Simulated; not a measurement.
Theory: DFT PBE, scalar-relativistic, plane waves, PAW. Settings: cutoff 420 eV, Γ-centred meshes spaced at most about 0.3 Å⁻¹, and about 0.25 Å⁻¹ or finer for metals (2π included), Gaussian smearing. No spin polarisation.

The zero of energy is the elements' standard structures at the same level; no fitted shifts are applied.

All energies are static (0 K, no zero-point motion). Only the structures computed here compete, so a lower one can exist. These runs have no spin–orbit coupling, which can matter for Tl.

A search for YTl₄ gave 7 distinct relaxed structures. Coordination counts all near atoms (those within 1.25 times the shortest distance at each site; a plus sign parts nearer from farther groups; a slash parts the counts of unlike sites). Cells relaxed within their symmetry can be saddle points.

Question: Which structure of YTl₄ came out lowest?

Answer: The one with Y and Tl ordered on fcc sites, space group C2/m (No. 12), reached from: a relaxed cell, shaken at random and relaxed again. It has a = 11.164 Å, b = 4.573 Å, c = 7.881 Å, β = 134.8°, 28.6 Å³/atom, no gap on the mesh. Y is surrounded by 12 Tl at 3.38–3.55 Å; Tl on its first site has 9 Tl at 3.38–3.55 Å and 3 Y at 3.39–3.53 Å; Tl on its second site is surrounded by 9 Tl at 3.38–3.55 Å and 3 Y at 3.38–3.55 Å. Its energy over the elements is −0.11 eV/atom. A negative formation energy is needed for stability but isn't enough: competing phases decide. An observed structure of this formula, if there is one, may be missing.

```
Y Tl
1.0
     5.58215   -2.28643    0.00000
     5.58215    2.28643    0.00000
    -5.54941    0.00000    5.59556
Y Tl
1 4
Cartesian
  0.0000 0.0000 0.0000
  7.8234 0.0000 1.1243
  -2.2085 0.0000 4.4712
  4.4766 0.0000 2.2374
  1.1383 0.0000 3.3581
```

Question: How much higher is the I4/mmm structure with 31.7 Å³/atom and coordination Y 8, Tl 4+4/9 (reached from: EuGa4 type (I4/mmm))?

Answer: 188 meV/atom. It has no gap on its mesh.

Question: How much higher is the P-3m1 structure with 36.4 Å³/atom and coordination Y 8, Tl 5/6 (reached from: random cell)?

Answer: 243 meV/atom. It has no gap on its mesh.

Some candidate types were left out of the draw beforehand, so a known form may be missing.
